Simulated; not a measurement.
**BaFeO₃: a bulk modulus from differences**

The cell was reached from a generator's guess, though it ends in a space group that the Crystallography Open Database lists for this formula.

Method: DFT PBE, scalar-relativistic, plane waves, PAW. The final run on the 5-atom cell used 420 eV, a Γ-centred 10×10×10 mesh, 0.10 eV smearing and collinear spin.

Space group Pm-3m (No. 221). a = 3.947 Å, b = 3.947 Å, c = 3.947 Å, α = 90.00°, β = 90.00°, γ = 90.00°
| atom | site | symmetry | x | y | z |
| --- | --- | --- | --- | --- | --- |
| Ba | 1a | m-3m | 0.0000 | 0.0000 | 0.0000 |
| Fe | 1b | m-3m | 0.5000 | 0.5000 | 0.5000 |
| O | 3c | 4/mm.m | 0.0000 | 0.5000 | 0.5000 |

The cell was set to several volumes, with shape and atoms relaxed at each where symmetry leaves them free. Pressure is positive in compression, and energies count from the lowest row. No row has a gap on its mesh.

```tsv
row	V (Å³/atom)	P (GPa)	ΔE (meV/atom)	largest moment (μB)
1	10.818	25.09	101.9	2.57
2	11.187	17.10	53.5	2.61
3	11.556	?	?	?
4	11.925	4.71	5.1	2.70
5	12.293	0.03	0.0	2.75
6	12.662	-3.76	4.7	2.83
7	13.031	-6.91	17.2	2.91
8	13.523	-10.22	43.9	3.03
```

Question: Find B = −V·ΔP/ΔV from rows 4 and 6 and from rows 1 and 2, and from the two its slope B′ and its value B0 at zero pressure.

Answer: Rows 4 and 6 give −(11.925 + 12.662)/2 × (-3.76 − (4.71))/(12.662 − 11.925) = 141.3 GPa at a mean pressure of 0.48 GPa. Rows 1 and 2 give −(10.818 + 11.187)/2 × (17.10 − (25.09))/(11.187 − 10.818) = 238.2 GPa at a mean pressure of 21.09 GPa. So B′ = (238.2 − 141.3)/(21.09 − (0.48)) = 4.70 and B0 = 141.3 − 4.70 × (0.48) = 139.0 GPa. A third-order Birch–Murnaghan fit to all the energies gives B0 = 140.3 GPa and B′ = 5.5.

Question: Estimate the pressure and energy of row 3.

Answer: From row 5, V0 = 12.293 × (1 + (0.03)/139.0) = 12.296 Å³/atom. Murnaghan's form P = (B0/B′)·[(V0/V)^B′ − 1] gives (139.0/4.70) × [(12.296/11.556)^4.70 − 1] = 10.02 GPa; the computed pressure is 10.35 GPa, so the estimate is off by -0.33 GPa. The work of compression from row 4, with the mean of the two pressures, gives ΔE = 5.1 + (10.02 + 4.71)/2 × (11.925 − 11.556)/160.2 × 1000 = 22.1 meV/atom (1 eV/Å³ = 160.2 GPa); the computed value is 22.1 meV/atom. Its largest moment is 2.65 μB.

In such compounds of Fe a zero gap at this level may well be an artefact, since no Hubbard U is applied. Another magnetic order may lie lower. All volumes keep the k mesh of the relaxed cell. The moments change along the series, which bends the curve. A structure relaxed within its symmetry needn't be a true minimum.

Wall time of the runs with 5 atoms in the input, where recorded: PBE single point (7 runs), 9.7 to 12 s each; PBE cell relaxation, 43 s. They ran on one thread of Intel Xeon 6975P-C (Granite Rapids). Launch command: `dft run input.yaml --threads 1 --pin off --max-ram 2560MiB --backend cpu --events-out ev --progress --plain --runs-dir out`. The times give a sense of scale, and aren't a controlled comparison. The hosts were shared, so the times are rough. The program was a development build.
